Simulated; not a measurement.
The calculation used an electronic-structure code, DFT PBE, scalar-relativistic, plane waves, PAW. Cutoff 420 eV, Γ-centred meshes of about 0.25 Å⁻¹ or finer for metals and 0.3 Å⁻¹ for insulators (2π included), Gaussian smearing. No spin polarisation.

All energies are static (0 K, no zero-point motion).

Two relaxed structures of Si3Bi2Te2:

A.

```yaml
crystal:
  lattice:
    - [-2.85007, 2.85007, 6.29903]
    - [2.85007, -2.85007, 6.29903]
    - [2.85007, 2.85007, -6.29903]
  atoms:
    - { symbol: Si, position: [0.50000, 0.50000, 0.00000] }
    - { symbol: Si, position: [0.30362, 0.30362, 0.00000] }
    - { symbol: Si, position: [0.69638, 0.69638, 0.00000] }
    - { symbol: Bi, position: [0.50000, 0.00000, 0.50000] }
    - { symbol: Bi, position: [0.00000, 0.50000, 0.50000] }
    - { symbol: Te, position: [0.75000, 0.25000, 0.50000] }
    - { symbol: Te, position: [0.25000, 0.75000, 0.50000] }
```

B.

```yaml
crystal:
  lattice:
    - [3.02626, 1.74721, 5.57367]
    - [-3.02626, 1.74721, 5.57367]
    - [0.00000, -3.49442, 5.57367]
  atoms:
    - { symbol: Si, position: [0.00000, 0.50000, 0.00000] }
    - { symbol: Si, position: [0.00000, 0.00000, 0.50000] }
    - { symbol: Si, position: [0.50000, 0.00000, 0.00000] }
    - { symbol: Bi, position: [0.50000, 0.50000, 0.50000] }
    - { symbol: Bi, position: [0.00000, 0.00000, 0.00000] }
    - { symbol: Te, position: [0.30761, 0.30761, 0.30761] }
    - { symbol: Te, position: [0.69239, 0.69239, 0.69239] }
```

Question: Which would you expect to be lower, and how large is the difference?

Answer: A is lower, by 54 meV/atom. A has space group I4/mmm (No. 139), 29.2 Å³/atom and no gap on its mesh; B has space group R-3m (No. 166), 25.3 Å³/atom and no gap. Counting Si or Te atoms around Bi (for each partner element, those within 1.25 times its shortest distance or 1.15 times the sum of covalent radii, where it is the nearest in units of that sum or under 1.3; the shortest distance is added where it exceeds 1.18 times the sum of covalent radii; a slash parts the counts of unlike sites), A has Bi 4 and B has Bi 8/12 from 3.3 Å. A holds Si–Si units of three or more atoms (shortest 2.47 Å); in B the shortest Si–Si distance is 3.03 Å. The lower one is the more open, so pressure narrows the difference. Even the lower one lies +0.39 eV/atom against the reference forms of the elements (uncorrected), so neither is stable at this level. Both come from trial cells of a structure search, whose lowest cell (Fmm2, 31.9 Å³/atom) lies 84 meV/atom below the lower of the two.

These runs have no spin–orbit coupling, which can matter for Bi and Te. With atoms moved at random, A (by 84 meV/atom) fell into a lower structure. B had no clear such test and can be a saddle point. Some candidate types were left out of the draw beforehand, so a known form may be missing.

Wall-clock times, where recorded: PBE cell relaxation (3 runs, 7 atoms), 78 s to 3.8 min each on one thread; PBE phonon run, 30 min on 3 threads. They ran on Intel Xeon Platinum 8488C (Sapphire Rapids). Launch command of the longest: `dft run input.yaml --threads 3 --pin off --max-ram 7680MiB --backend cpu --events-out ev --progress --plain --runs-dir out`. The times give a sense of scale, and aren't a controlled comparison. The hosts were shared, so the times are rough. The program was a development build.
